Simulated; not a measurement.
## Structure optimisation: caesium, diamond

Theory: DFT, r2SCAN, plane waves (500 eV) with PAW, scalar-relativistic. (PAW data from PBE, frozen cores regenerated.)

k-point mesh 5×5×5, Fermi-Dirac smearing 0.1 eV, no spin polarisation. Cell and atoms relax.

Starting structure:

```
Cs
1.0
     0.00000    5.30271    5.30271
     5.30271    0.00000    5.30271
     5.30271    5.30271    0.00000
Cs
2
Direct
  0.12500 0.12500 0.12500
  0.87500 0.87500 0.87500
```

Question: The pressure at the start is 0.1 GPa. By how much does the volume change?

Answer: From 149.11 to 182.61 Å³ per atom, 22.5 %. The final cell has a = 11.347 Å.

Question: How much energy does the relaxation gain?

Answer: 7.8 meV per atom.

Path of the relaxation (the plane waves are chosen anew near the end, which can shift the energy a little):

| step | E − E(final) (meV/atom) | V (Å³/atom) | P (GPa) | max force (eV/Å) |
| --- | --- | --- | --- | --- |
| 0 | 7.82 | 149.105 | 0.07 | 0.000 |
| 1 | 7.53 | 149.742 | 0.07 | 0.000 |
| 2 | 0.99 | 171.654 | 0.03 | 0.000 |
| 3 | 0.43 | 189.744 | -0.02 | 0.000 |
| 4 | 0.05 | 182.607 | 0.00 | 0.000 |
| 5 | 0.00 | 182.607 | 0.00 | 0.000 |

The r2SCAN relaxation behind this (2 atoms in its input) took 99 s (wall time) on one thread of Intel Xeon Platinum 8259CL (Skylake/Cascade Lake). The command was `dft run input.yaml --threads 1 --pin off --max-ram 3584MiB --backend cpu --events-out ev --progress --plain --runs-dir out`. The host was shared with other jobs. The program was a development build.
